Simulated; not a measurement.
The calculation used DFT PBE, scalar-relativistic, plane waves, PAW, and for the lanthanide a 4f-in-core norm-conserving potential. Settings: cutoff 660 eV, Γ-centred meshes spaced at most about 0.3 Å⁻¹ (2π included), Gaussian smearing. No spin polarisation in the final relaxations.

Temperature and zero-point effects are left out.

Compare these two cells of PrCl3, each relaxed at this level.

A.

```xyz
4
Lattice="-2.3064 2.3064 4.1743 2.3064 -2.3064 4.1743 2.3064 2.3064 -4.1743" Properties=species:S:1:pos:R:3 pbc="T T T"
Pr    0.0000    0.0000    0.0000
Cl    0.0000    2.3064    2.0872
Cl    2.3064    0.0000    2.0872
Cl    0.0000    0.0000    4.1743
```

B.

```xyz
4
Lattice="0.0000 3.5479 3.5479 3.5479 0.0000 3.5479 3.5479 3.5479 0.0000" Properties=species:S:1:pos:R:3 pbc="T T T"
Pr    0.0000    0.0000    0.0000
Cl    3.5479    3.5479    3.5479
Cl    1.7740    1.7740    1.7740
Cl    5.3219    5.3219    5.3219
```

Question: Which form is favoured at zero pressure, and by what margin per atom?

Answer: A is lower, by 25 meV/atom. A has space group I4/mmm (No. 139), 22.2 Å³/atom and a gap of 2.26 eV on its mesh; B has the BiF3 (D0_3) type, space group Fm-3m (No. 225), 22.3 Å³/atom and a gap of 2.33 eV. Counting Cl atoms around Pr (those within 1.25 times the shortest such distance or 1.15 times the sum of covalent radii, 1.27 where that leaves under three; a plus sign parts nearer from farther groups), A has Pr 12 and B has Pr 8+6. Both come from invented guesses. A third cell relaxed alike, in R32, lies 0.30 eV/atom below the lower of the two.

Kohn–Sham gaps at this level usually fall short of measured ones. Cells relaxed within their symmetry can be saddle points.

The lanthanide is trivalent by construction, without f bands, f moments or other valences.

Time and hardware: 3 of the runs behind this (PBE cell relaxation; inputs of 4 atoms) needed 57 to 98 s of wall time each, on one thread of Intel Xeon at 2.5 GHz (Skylake/Cascade Lake). Launch command: `dft run input.yaml --threads 1 --pin off --max-ram 2560MiB --backend cpu --events-out ev --progress --plain --runs-dir out`. The hosts were shared, so the times are rough. The program was a development build.
